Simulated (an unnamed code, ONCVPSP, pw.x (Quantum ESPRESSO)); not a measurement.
**pw.x on bcc Ni: one setting changed**

Potential: optimised norm-conserving Vanderbilt (ONCV), ONCVPSP 4.0.1.1 (patched build), PBE; core [Ar], reference 3d8 4s2; waves: 4s: rc 2.20 bohr, ncon 3, nbas 6, qcut 3.5 1/bohr, 2 projectors, debl 3.8 Ha; p scattering state at 0.14 Ha: rc 2.30 bohr, ncon 4, nbas 7, qcut 3.5 1/bohr, 2 projectors, debl 2.6 Ha; 3d: rc 1.55 bohr, ncon 4, nbas 8, qcut 9.5 1/bohr, 3 projectors, debl 3.9 Ha; local part: polynomial inside 1.00 bohr (lpopt 5, dvloc0 3 Ha); core correction: none. In the p channel the program set the typed energies aside and used 0.050, 2.650 Ha.

The reference run (k-mesh 16³, cutoffs 100/400 Ry, Fermi–Dirac 0.01 Ry, mixing_beta 0.4, conv_thr 1e-9, no spin) gives -1.30 GPa at 10.983 Å³/atom, where all-electron LAPW gives -0.48 GPa. This run, with its own iteration cap, changes mixing_beta to 0.002, a wrong or extreme entry chosen on purpose.

```
&control
  calculation='scf', prefix='x', pseudo_dir='./', outdir='./tmp', tstress=.true., disk_io='none'
/
&system
  ibrav=0, nat=1, ntyp=1, ecutwfc=100, ecutrho=400, nbnd=12,
  occupations='smearing', smearing='fd', degauss=0.01
/
&electrons
  conv_thr=1e-09, mixing_beta=0.002, electron_maxstep=70
/
ATOMIC_SPECIES
Ni 1.0 Ni.UPF
CELL_PARAMETERS angstrom
  -1.40029756 1.40029756 1.40029756
  1.40029756 -1.40029756 1.40029756
  1.40029756 1.40029756 -1.40029756
ATOMIC_POSITIONS crystal
Ni 0.0000 0.0000 0.0000
K_POINTS automatic
16 16 16 0 0 0
```

```bash
pw.x < Ni.scf.in > Ni.scf.out
```

**Question.** How does the run end?

**Answer.** It converges in 20 iterations; the free energy moves by +0.0 meV/atom and the pressure by -0.01 GPa. The result is that of the reference run.

```
Message from routine setup:
     using ibrav=0 with symmetry is DISCOURAGED, use correct ibrav instead
     lattice parameter (alat)  =       4.5833  a.u.
     unit-cell volume          =      74.1170 (a.u.)^3
     number of electrons       =        10.00
     number of Kohn-Sham states=           12
     kinetic-energy cutoff     =     100.0000  Ry
     charge density cutoff     =     400.0000  Ry
     scf convergence threshold =      1.0E-09
     Exchange-correlation= PBE
     number of k points=   145  Fermi-Dirac smearing, width (Ry)=  0.0100
     iteration #  1     ecut=   100.00 Ry     beta= 0.00
     total energy              =     -72.47506798 Ry
     estimated scf accuracy    <       0.00621603 Ry
     iteration #  2     ecut=   100.00 Ry     beta= 0.00
     total energy              =     -72.47439067 Ry
     estimated scf accuracy    <       0.00610725 Ry
     iteration #  3     ecut=   100.00 Ry     beta= 0.00
     total energy              =     -72.47394704 Ry
     estimated scf accuracy    <       0.00279274 Ry
     iteration #  4     ecut=   100.00 Ry     beta= 0.00
     total energy              =     -72.47498790 Ry
     estimated scf accuracy    <       0.00094494 Ry
     iteration #  5     ecut=   100.00 Ry     beta= 0.00
     c_bands:  1 eigenvalues not converged
     total energy              =     -72.47408474 Ry
     estimated scf accuracy    <       0.00354505 Ry
     iteration #  6     ecut=   100.00 Ry     beta= 0.00
     total energy              =     -72.47467381 Ry
     estimated scf accuracy    <       0.00000644 Ry
     [... 8 iterations left out ...]
     iteration # 15     ecut=   100.00 Ry     beta= 0.00
     total energy              =     -72.47467400 Ry
     estimated scf accuracy    <       0.00000895 Ry
     iteration # 16     ecut=   100.00 Ry     beta= 0.00
     total energy              =     -72.47467514 Ry
     estimated scf accuracy    <       0.00000007 Ry
     iteration # 17     ecut=   100.00 Ry     beta= 0.00
     total energy              =     -72.47467520 Ry
     estimated scf accuracy    <       0.00000004 Ry
     iteration # 18     ecut=   100.00 Ry     beta= 0.00
     total energy              =     -72.47467517 Ry
     estimated scf accuracy    <       0.00000016 Ry
     iteration # 19     ecut=   100.00 Ry     beta= 0.00
     total energy              =     -72.47467516 Ry
     estimated scf accuracy    <       0.00000005 Ry
     iteration # 20     ecut=   100.00 Ry     beta= 0.00
     the Fermi energy is    13.8282 ev
!    total energy              =     -72.47467517 Ry
     estimated scf accuracy    <          4.7E-10 Ry
     smearing contrib. (-TS)   =      -0.00877374 Ry
     The total energy is F=E-TS. E is the sum of the following terms:
     one-electron contribution =      -7.07433890 Ry
     hartree contribution      =      16.13371945 Ry
     xc contribution           =     -12.76134702 Ry
     ewald contribution        =     -68.76393495 Ry
     convergence has been achieved in  20 iterations
          total   stress  (Ry/bohr**3)                   (kbar)     P=      -13.14
     Message from routine punch:
     Nothing written, as per user request (disk_io='none')
```

The run took about 100 s on one core of a shared host (Neoverse-N1, 64 threads, 124 GiB, load 55).

Quantum ESPRESSO was version 7.5.
